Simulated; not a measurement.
All numbers below come from an electronic-structure code, DFT PBE, scalar-relativistic, plane waves, PAW. Settings: cutoff 420 eV, Γ-centred meshes spaced at most about 0.3 Å⁻¹, and about 0.25 Å⁻¹ or finer for metals (2π included), Gaussian smearing. Spin is collinear.

Each guess is relaxed in cell and atoms at zero pressure, on a coarse mesh first where it starts far from rest and then on a converged one. The steps can't lower the symmetry of the start, but it can rise. Energies are static (0 K, no zero-point motion).

Two unrelaxed guesses for ZrNbTe3:

A.

```xyz
5
Lattice="2.6184 1.5117 6.9321 -2.6184 1.5117 6.9321 0.0000 -3.0235 6.9321" Properties=species:S:1:pos:R:3 pbc="T T T"
Zr    0.0000    0.0000   10.3982
Nb    0.0000    0.0000    0.0000
Te    0.0000    1.5117    6.9321
Te   -1.3092   -0.7559    6.9321
Te    1.3092   -0.7559    6.9321
```

B.

```xyz
5
Lattice="4.8258 0.0000 0.0000 0.0000 4.8258 0.0000 0.0000 0.0000 4.8258" Properties=species:S:1:pos:R:3 pbc="T T T"
Zr    0.0000    0.0000    0.0000
Nb    2.4129    2.4129    2.4129
Te    0.0000    2.4129    2.4129
Te    2.4129    0.0000    2.4129
Te    2.4129    2.4129    0.0000
```

Question: Do they relax into the same structure? If not, which is lower?

Answer: No. B ends lower, by 54 meV/atom. A: R-3m at 32.9 Å³/atom → R-3m at 32.2 Å³/atom; B: Pm-3m at 22.5 Å³/atom → Pm-3m (cubic perovskite type) at 31.2 Å³/atom. Counting Te atoms around Nb and Zr (those within 1.25 times the shortest such distance or 1.15 times the sum of covalent radii, 1.27 where that leaves under three; the shortest distance is added where it exceeds 1.18 times the sum of covalent radii), the end of A has Zr 6, Nb 6 and the end of B has Zr 12 from 3.8 Å, Nb 6. End of A. Conventional cell: a = 6.717 Å, c = 12.348 Å. Zr has 6 Te at 2.83 Å; Nb is surrounded by 6 Te at 3.36 Å; Te has 2 Zr at 2.83 Å, 4 Te at 3.36 Å and 2 Nb at 3.36 Å. End of B. Conventional cell: a = 5.381 Å. Zr has 12 Te at 3.81 Å; Nb has 6 Te at 2.69 Å; Te is surrounded by 2 Nb at 2.69 Å, 4 Zr at 3.81 Å and 8 Te at 3.81 Å.

Ends held by symmetry can be saddle points. Neither end is the lowest form computed: that has space group P2_1/m (No. 11) and lies 1.11 eV/atom below the better end. Even the lowest of the cells shown lies +0.44 eV/atom against the elements. Spin–orbit coupling, which can matter for Te, is left out. The magnetic state reached may not be the lowest. Some types were kept out of the candidates beforehand, so the set may lack a known form.
